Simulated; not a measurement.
**Energy ranking of Yb₂Sn₃ structures**

Theory: DFT PBE, scalar-relativistic, plane waves, PAW. Settings: cutoff 420 eV, Γ-centred meshes spaced at most about 0.3 Å⁻¹, and about 0.25 Å⁻¹ or finer for metals (2π included), Gaussian smearing. No spin polarisation.

Energies over the elements count from the elements' standard structures at the same level, with no fitted energy shifts. The references include grey tin.

These are static total energies at zero pressure. Only the structures computed here compete, so a lower one can exist. The k mesh leaves some 4 meV/atom of noise in the energy of each metallic cell. The 4f shell of Yb is treated without a Hubbard U.

Invented guesses were relaxed alike, and ends that match in structure were merged. ΔE counts from the first row. Coordination counts all near atoms (those within 1.25 times the shortest distance at each site; a plus sign parts nearer from farther groups; a slash parts the counts of unlike sites).

| # | reached from | type and space group | atoms | Å³/atom | coordination | ΔE (meV/atom) | gap on mesh (eV) |
| --- | --- | --- | --- | --- | --- | --- | --- |
| 1 | a relaxed cell, shaken at random and relaxed again | P-1 (No. 2) | 5 | 29.4 | Yb 10+1, Sn 9/10 | 0 | 0.00 |
| 2 | Al3Cu2 type (P-3m1) | P-3m1 (No. 164) | 5 | 29.9 | Yb 11, Sn 11/6+6 | 81 | 0.00 |
| 3 | random cell | P6/mmm (No. 191) | 10 | 29.1 | Yb 6+6/12+2/20, Sn 9 | 108 | 0.00 |
| 4 | Fe3Ge2 type (P-6m2) | P-6m2 (No. 187) | 5 | 30.0 | Yb 8/3+6, Sn 1+10/11 | 113 | 0.00 |
| 5 | random cell | P4mm (No. 99) | 5 | 31.9 | Yb 5/8, Sn 9/10 | 227 | 0.00 |

The lowest: Space group P-1 (No. 2), triclinic, a = 4.501 Å, b = 5.816 Å, c = 6.543 Å, α = 69.8°, β = 89.7°, γ = 67.4°. Around Yb lie 8 Sn at 3.22–3.54 Å, 2 Yb at 3.56–3.57 Å and 1 Yb at 3.99 Å; Sn on a site of symmetry -1 has 4 Sn at 3.17–3.20 Å, 4 Yb at 3.28–3.29 Å and 2 Yb at 3.54 Å; Sn on a site of symmetry 1 has 4 Sn at 3.17–3.20 Å and 5 Yb at 3.22–3.35 Å. Its energy over the elements is −0.46 eV/atom. A negative formation energy is needed for stability but isn't enough: competing phases decide. An observed structure of this formula, if there is one, may be missing.

```xyz
5
Lattice="4.5006 0.0000 0.0000 2.2328 5.3702 0.0000 0.0394 2.4271 6.0756" Properties=species:S:1:pos:R:3 pbc="T T T"
Yb    2.2460    2.0508    1.2297
Yb    4.5269    5.7465    4.8458
Sn    0.0000    0.0000    0.0000
Sn    2.2710    3.5108    4.1002
Sn    4.5019    4.2864    1.9754
```

The second: Space group P-3m1 (No. 164), trigonal, a = 5.177 Å, c = 6.434 Å. Yb is surrounded by 8 Sn at 3.10–3.33 Å and 3 Yb at 3.61 Å; Sn on a site of symmetry -3m is surrounded by 6 Yb at 3.16 Å and 6 Sn at 3.78 Å; Sn on a site of symmetry 3m is surrounded by 5 Yb at 3.10–3.33 Å, 3 Sn at 3.49 Å and 3 Sn at 3.78 Å. Counting all near atoms, the first has Yb 10+1, Sn 9/10 and the second has Yb 11, Sn 11/6+6. Cells relaxed within their symmetry can be saddle points. Some candidate types were left out of the draw beforehand, so a known form may be missing.
